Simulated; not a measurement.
The cell below belongs to a search over invented structures; it isn't taken from experiment.

Input and command of a plane-wave DFT calculation:

```yaml
crystal:
  lattice:
    - [4.3308928077, -2.5022338492, 0.1486114732]
    - [4.3308928077, 2.5022338492, 0.1486114732]
    - [-0.1094506809, 0.0, 3.1630481549]
  atoms:
    - { symbol: Na, position: [0.0, 0.0, 0.5] }
    - { symbol: Hg, position: [0.3333586396, 0.3333586396, 0.9999456661] }
    - { symbol: Hg, position: [0.6666413604, 0.6666413604, 5.43339e-05] }
basis:
  ecutwfc: 420
kpoints:
  mp_grid: { grid: [8, 8, 12] }
hamiltonian:
  xc: pbe
scf:
  occupations: { method: gaussian, width: 0.1 }
output:
  forces: true
  stress: true
  eigenvalues: true
  write_density: true
  write_potential: true
  elf: true
  volumetric_format: npy
relax:
  adjacent_minimum: "off"
  f_tol: 0.01
  max_steps: 30
  cell: { stress_tol: 0.1, fix: [volume] }
```

```bash
dft run input.yaml --threads 1 --pin off --max-ram 2560MiB --backend cpu --events-out ev --progress --plain --runs-dir out
```

Processor: Intel(R) Xeon(R) Platinum 8259CL CPU @ 2.50GHz (Skylake/Cascade Lake), 1 thread, on a host shared with other jobs.

**Question.** Estimate time, memory and problem size.

**Answer.** About 88 s, peak memory 0.66 GiB. It solves 30 bands at 222 k points (after reduction by symmetry) with about 1349 plane waves, in 22 SCF iterations over 4 ionic steps.
